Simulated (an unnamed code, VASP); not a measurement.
Two plane-wave programs on ZrSi6

The input INCAR:

```
SYSTEM = ZrSi6
PREC = Accurate
ENCUT = 520
EDIFF = 1E-6
ISMEAR = 0
SIGMA = 0.1
LREAL = .False.
LASPH = .True.
NELM = 100
ALGO = Normal
ISIF = 2
LWAVE = .False.
LCHARG = .False.
GGA = PE
NBANDS = 27
```

Contents of KPOINTS:

```
Automatic mesh
0
Gamma
  4 4 4
  0 0 0
```

The input POSCAR:

```
ZrSi6
1.0
    4.7525006400      0.0000000000      0.0000000000
    0.0000000000      4.7525006400      0.0000000000
    0.0000000000      0.0000000000      4.7525006400
Zr Si
1 6
Direct
    0.0000000000      0.0000000000      0.0000000000
    0.2070000000      0.5000000000      0.5000000000
    0.5000000000      0.2070000000      0.5000000000
    0.7930000000      0.5000000000      0.5000000000
    0.5000000000      0.7930000000      0.5000000000
    0.5000000000      0.5000000000      0.2070000000
    0.5000000000      0.5000000000      0.7930000000
```

Input for the unnamed code:

```yaml
crystal:
  lattice:
    - [4.75250064, 0.0, 0.0]
    - [0.0, 4.75250064, 0.0]
    - [0.0, 0.0, 4.75250064]
  atoms:
    - { symbol: Zr, position: [0.0, 0.0, 0.0] }
    - { symbol: Si, position: [0.207, 0.5, 0.5] }
    - { symbol: Si, position: [0.5, 0.207, 0.5] }
    - { symbol: Si, position: [0.793, 0.5, 0.5] }
    - { symbol: Si, position: [0.5, 0.793, 0.5] }
    - { symbol: Si, position: [0.5, 0.5, 0.207] }
    - { symbol: Si, position: [0.5, 0.5, 0.793] }
basis:
  ecutwfc: 420
kpoints:
  mp_grid: { grid: [4, 4, 4] }
hamiltonian:
  xc: pbe
scf:
  occupations: { method: gaussian, width: 0.1 }
  lower_state_search: "off"
output:
  forces: true
  stress: true
  eigenvalues: true
```

Change from the starting cell: species swapped into the YB6 type (Pm-3m, No. 221).

Alike in both runs: task single point; functional PBE; k mesh 4 × 4 × 4; occupations gaussian, width 0.1 eV; no spin polarisation.

|  | VASP | unnamed code |
| --- | --- | --- |
| version | VASP 6.6.1 | unnamed code |
| potentials or method | VASP PAW PBE potentials, release 64 (Zr_sv, Si) | scalar-relativistic, plane waves, PAW |
| plane-wave cutoff (eV) | 520 | 420 |
| valence electrons in the cell | 36 | 36 |

```csv
,VASP,unnamed code,unnamed code less VASP
gap on the k mesh at the Fermi level (eV),none,none,-
rms of the force components (eV/Å),6.246,6.323,+0.0774
```

Atom by atom the forces differ by 0.077 eV/Å (rms over components). A gap of «none» marks a metal or a gap that the smearing closes. With one functional, cell and mesh, what is left measures potentials, basis and numerics.

Caveats: forces of over 1 eV/Å show positions far from the minimum, so gaps and moduli don't describe the material at rest.

Cost of the runs:

|  | unnamed code | VASP |
| --- | --- | --- |
| wall time | 3.4 s | not given |
| run on | 1 thread | 1 core |
| processor | Arm Neoverse N1 | Intel Xeon Platinum 8259CL (Skylake/Cascade Lake) |
| launch command | `dft run input.yaml --threads 1 --pin off --max-ram 2048MiB --backend cpu --events-out ev --progress --plain --runs-dir out` | `mpirun -np 1 vasp_std > vasp.out` |

Each run was timed once on a host shared with other jobs, which can slow it. A time includes anything else that the run computed. The unnamed code was a development build.
